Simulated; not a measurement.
SnGe: modes against the lattice constant

Level of theory: DFT PBE, scalar-relativistic, plane waves, PAW. Cutoff 420 eV, 12×12×12 k-points (Γ-centred), Fermi-Dirac smearing of 0.15 eV. No spin polarisation. Phonons by linear response, acoustic sum rule imposed.

The cell is fixed (symmetry leaves no force on the atoms) and stands under 3.8 GPa:
```
CELL_PARAMETERS angstrom
3.52860 0.00000 0.00000
0.00000 3.52860 0.00000
0.00000 0.00000 3.52860
ATOMIC_POSITIONS crystal
Sn 0.00000 0.00000 0.00000
Ge 0.50000 0.50000 0.50000
```

The cell is the ideal cubic caesium chloride prototype; this isn't the usual structure of the compound. In a metal, frequencies and elastic constants depend on the k mesh and the smearing, soft modes and shear constants most.

How do the optical zone-centre modes (counted from the lowest optical one, degenerate ones once; i marks imaginary ones) of this metal change over a = 3.529 and 3.607 Å?

## Answers

| a (Å) | 3.529 | 3.607 |
| --- | --- | --- |
| pressure (GPa) | 3.8 | -0.3 |
| mode 1 (cm⁻¹) | 106 | 85 |

Cost: 2 runs of about 3 core-minutes in all, on Arm Neoverse N1 (shared hosts).